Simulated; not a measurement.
The system is TaTe.

```
CELL_PARAMETERS angstrom
3.61695 0.00000 0.00000
0.00000 3.61695 0.00000
0.00000 0.00000 3.61695
ATOMIC_POSITIONS crystal
Ta 0.00000 0.00000 0.00000
Te 0.50000 0.50000 0.50000
```

The cell was built by a generator and needn't be a form met in nature.

* Program: an electronic-structure code
* Task: relaxation of cell and atoms
* Functional: HSE06
* Potentials or basis: built-in PAW
* Cutoff: 420 eV (not typed: the program's choice for these potentials)
* k mesh: 4 × 4 × 4
* Occupations: fermi-dirac, width 0.05 eV
* Spin: no spin polarisation

At the start: volume 23.66 Å³/atom.

Task: How do energy, volume and symmetry change on relaxing?

Result: It ends after 6 steps and the volume is 19.43 Å³/atom (-17.9 %); space group Pm-3m (No. 221, to 0.05 Å).

The path:
```tsv
step	energy change (eV)	largest force (eV/Å)	volume (Å³)
1	0.0000	0.0000	47.32
2	-0.5978	0.0000	40.73
3	-0.6319	0.0000	38.15
4	-0.6383	0.0000	38.92
5	-0.6383	0.0000	38.87
6	-0.6366	0.0000	38.87
```

Final structure:
```yaml
crystal:
  lattice:
    - [3.38740, 0.00000, 0.00000]
    - [0.00000, 3.38740, 0.00000]
    - [0.00000, 0.00000, 3.38740]
  atoms:
    - { symbol: Ta, position: [0.00000, 0.00000, 0.00000] }
    - { symbol: Te, position: [0.50000, 0.50000, 0.50000] }
```

Caveat: the k mesh is coarse (spacing up to 0.43 Å⁻¹), so the values aren't converged, least of all with exact exchange; the volume moved by over 15 %; the plane-wave basis is chosen anew once the cell has moved, so the energies of steps on either side of that aren't comparable; the PAW data sets come from PBE, with cores solved anew for the run's functional, which leaves a small shift of forces and pressure.

The HSE06 cell relaxation behind this (2 atoms in its input) took 29 s on one NVIDIA H100 GPU, with 2 threads of AMD EPYC 7R13 (Zen 3). The host was shared, and the program was a development build.
